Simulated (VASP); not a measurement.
# BaTiO₃: electric field gradients, by potentials

BaTiO₃, P4mm (no. 99), 5 atoms in the cell.

| Potentials | Vzz of O (V/Å²) | Vzz of Ti (V/Å²) | Vzz of Ba (V/Å²) |
|---|---|---|---|
| Ba_sv, Ti_sv, O | 26.64 | -0.18 | -2.49 |
| Ba_sv, Ti, O | 30.80 | -3.85 | -2.70 |
| Ba_sv_GW, Ti_sv_GW, O_GW | 26.63 | 0.05 | -2.39 |
| Ba_sv, Ti_sv, O_h | 26.68 | -0.15 | -2.49 |

Limits: The O sites differ; the column shows the first in the POSCAR.

## Input of the first row

INCAR:
```
GGA = PE ; PREC = Accurate
ENCUT = 950 ; EDIFF = 1E-7
LREAL = F ; LASPH = T
ALGO = Normal ; NELM = 120
LWAVE = F ; LCHARG = F
ISMEAR = 0 ; SIGMA = 0.02
KPAR = 4 ; LEFG = T
QUAD_EFG = 245 302 -25.58
```

KPOINTS:
```
k-points
0
Gamma
  6 6 6
```

POSCAR:
```
BaTiO3
1.0
    3.9998000000      0.0000000000      0.0000000000
    0.0000000000      3.9998000000      0.0000000000
    0.0000000000      0.0000000000      4.0180000000
Ba Ti O
1 1 3
Direct
    0.0000000000      0.0000000000      0.0000000000
    0.5000000000      0.5000000000      0.4900000000
    0.0000000000      0.5000000000      0.5170000000
    0.5000000000      0.0000000000      0.5170000000
    0.5000000000      0.5000000000      0.0190000000
```

Commands:
```
cat potpaw_PBE.64/Ba_sv/POTCAR potpaw_PBE.64/Ti_sv/POTCAR potpaw_PBE.64/O/POTCAR > POTCAR
mpirun -np 4 vasp_std > vasp.out
```

Changes of the last row against the first:
```
- cat potpaw_PBE.64/Ba_sv/POTCAR potpaw_PBE.64/Ti_sv/POTCAR potpaw_PBE.64/O/POTCAR > POTCAR
+ cat potpaw_PBE.64/Ba_sv/POTCAR potpaw_PBE.64/Ti_sv/POTCAR potpaw_PBE.64/O_h/POTCAR > POTCAR
```

VASP 6.6.1 took 56 s on 4 cores (Intel Xeon Platinum 8259CL @ 2.50GHz (Skylake/Cascade Lake)), a shared host.
